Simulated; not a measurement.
An ordered 4-atom cell of CuScO2 on the rocksalt lattice (R-3m), relaxed with r2SCAN: 6 runs in a PAW code, each a construction of maximally localised Wannier functions. It is trigonal, R-3m (No. 166); a = 3.177 Å, c = 14.775 Å in the conventional setting, 10.76 Å³ an atom. Cu has 6 O at 2.30 Å; Sc has 6 O at 2.13 Å; O has 3 Sc at 2.13 Å and 3 Cu at 2.30 Å. These are computed values for a spin-unpolarised cell that may be hypothetical; none is a measurement.

```xyz
4
Lattice="1.5885 0.9171 4.9249 -1.5885 0.9171 4.9249 0.0000 -1.8342 4.9249" Properties=species:S:1:pos:R:3 pbc="T T T"
Cu    1.5885    0.9171    4.9249
Sc    0.0000    0.0000    7.3873
O     0.0000    0.0000    3.5369
O     0.0000    0.0000   11.2377
```

Windows count from the top of the filled bands; a dash means that no such window was set (without an outer window there is no disentanglement).

```
functional  SCF mesh  trial orbitals  functions   mesh  window (eV)  frozen (eV)  Ω total (Å²)  Ω invariant (Å²)  largest spread (Å²)  least projectability  interpolation miss of the model's filled bands (eV, to the nearest computed level)
       PBE     8×8×8        O s, O p          8  6×6×6            –            –          8.75              7.77                 1.12                  0.67                                                                               0.031
       PBE     8×8×8        O s, O p          8  4×4×4            –            –          8.22              7.24                 1.05                  0.68                                                                               0.107
       PBE     8×8×8        O s, O p          8  8×8×8            –            –          8.96              7.99                 1.15                  0.67                                                                               0.009
    r2SCAN     8×8×8        O s, O p          8  6×6×6            –            –          8.32              7.37                 1.07                  0.69                                                                               0.024
     HSE06     6×6×6        O s, O p          8  6×6×6            –            –          8.99              8.01                 1.15                  0.61                                                                                   –
```

Problem. Estimate from these rows what the further settings give.
```
functional  SCF mesh  trial orbitals  functions   mesh  window (eV)  frozen (eV)
       PBE     8×8×8             O p          6  6×6×6            –            –
```

Solution.

| functional | SCF mesh | trial orbitals | functions | mesh | window (eV) | frozen (eV) | Ω total (Å²) | Ω invariant (Å²) | largest spread (Å²) | least projectability | interpolation miss of the model's filled bands (eV, to the nearest computed level) |
| --- | --- | --- | --- | --- | --- | --- | --- | --- | --- | --- | --- |
| PBE | 8×8×8 | O p | 6 | 6×6×6 | – | – | 8.44 | 8.31 | 1.41 | 0.69 | 0.031 |

A dash in the last column means that the miss wasn't evaluated.

For O s, O p with PBE the spread goes 8.22 Å² (4×4×4), 8.75 Å² (6×6×6), 8.96 Å² (8×8×8): finite differences on a coarse mesh understate it.

Cost: 6 timed runs behind this (inputs of 4 atoms) took 2.1 s to 4.3 min of wall time each (median 3.5 s), on 4 threads of Arm Neoverse V1. Launch command: `dft run input.yaml --threads 4 --pin off --max-ram 3686MiB --backend cpu --events-out ev --progress --plain --runs-dir out`. The hosts were shared, and the program was a development build.
